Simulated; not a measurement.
These are results of DFT PBE, scalar-relativistic, plane waves, PAW, and for the lanthanide a 4f-in-core norm-conserving potential, not measurements. Settings: cutoff 690 eV, Γ-centred meshes spaced at most about 0.3 Å⁻¹, and about 0.25 Å⁻¹ or finer for metals (2π included), Gaussian smearing. No spin polarisation.

Temperature and zero-point effects are left out.

Problem. Order these relaxed structures of TmGa₃Hg₃As₂N₄ by energy, lowest first, with the energy over the lowest of them.
A.

Space group P1 (No. 1). a = 3.214 Å, b = 8.382 Å, c = 9.823 Å, α = 85.10°, β = 81.21°, γ = 79.91°
| atom | site | symmetry | x | y | z |
| --- | --- | --- | --- | --- | --- |
| Tm | 1a | 1 | 0.7546 | 0.9389 | 0.0431 |
| Ga | 1a | 1 | 0.0360 | 0.3179 | 0.0616 |
| Ga | 1a | 1 | 0.9633 | 0.6930 | 0.8501 |
| Ga | 1a | 1 | 0.6332 | 0.3447 | 0.8243 |
| Hg | 1a | 1 | 0.8565 | 0.3078 | 0.4140 |
| Hg | 1a | 1 | 0.3131 | 0.6319 | 0.2309 |
| Hg | 1a | 1 | 0.0558 | 0.7879 | 0.5856 |
| As | 1a | 1 | 0.1409 | 0.9215 | 0.3096 |
| As | 1a | 1 | 0.7997 | 0.1514 | 0.6413 |
| N | 1a | 1 | 0.0559 | 0.4613 | 0.8754 |
| N | 1a | 1 | 0.9048 | 0.4389 | 0.2221 |
| N | 1a | 1 | 0.3717 | 0.8030 | 0.9357 |
| N | 1a | 1 | 0.6146 | 0.2018 | 0.0063 |

B.

Space group P1 (No. 1). a = 3.363 Å, b = 8.241 Å, c = 9.982 Å, α = 105.61°, β = 91.80°, γ = 90.18°
```json
{"atom": "Tm", "site": "1a", "symmetry": "1", "x": "0.2957", "y": "0.8246", "z": "0.6887"}
{"atom": "Ga", "site": "1a", "symmetry": "1", "x": "0.2826", "y": "0.2109", "z": "0.5578"}
{"atom": "Ga", "site": "1a", "symmetry": "1", "x": "0.7734", "y": "0.8554", "z": "0.4503"}
{"atom": "Ga", "site": "1a", "symmetry": "1", "x": "0.7779", "y": "0.4578", "z": "0.4945"}
{"atom": "Hg", "site": "1a", "symmetry": "1", "x": "0.6110", "y": "0.7531", "z": "0.1914"}
{"atom": "Hg", "site": "1a", "symmetry": "1", "x": "0.2779", "y": "0.2545", "z": "0.1902"}
{"atom": "Hg", "site": "1a", "symmetry": "1", "x": "0.8092", "y": "0.4054", "z": "0.8660"}
{"atom": "As", "site": "1a", "symmetry": "1", "x": "0.2967", "y": "0.1545", "z": "0.9294"}
{"atom": "As", "site": "1a", "symmetry": "1", "x": "0.3239", "y": "0.6884", "z": "0.9374"}
{"atom": "N", "site": "1a", "symmetry": "1", "x": "0.7902", "y": "0.3180", "z": "0.6284"}
{"atom": "N", "site": "1a", "symmetry": "1", "x": "0.7846", "y": "0.6966", "z": "0.5746"}
{"atom": "N", "site": "1a", "symmetry": "1", "x": "0.2782", "y": "0.9730", "z": "0.5295"}
{"atom": "N", "site": "1a", "symmetry": "1", "x": "0.2691", "y": "0.3513", "z": "0.4061"}
```

Solution. B (0 meV/atom), A (46 meV/atom). Counting As or N atoms around Ga, Hg and Tm (for each partner element, those within 1.25 times its shortest distance or 1.15 times the sum of covalent radii, where it is the nearest in units of that sum or under 1.3; a plus sign parts groups by distance over the sum of covalent radii; a slash parts the counts of unlike sites): B has Tm 5, Ga 3/4, Hg 1/2/5; A has Tm 3+2, Ga 3/4, Hg 2/3. Both come from invented guesses.

Spin–orbit coupling, which can matter for Hg, is left out. Cells relaxed within their symmetry can be saddle points. Some structure types and database cells were kept out of the candidates from the start, so a known form may be missing.

The lanthanide is trivalent by construction, without f bands, f moments or other valences.
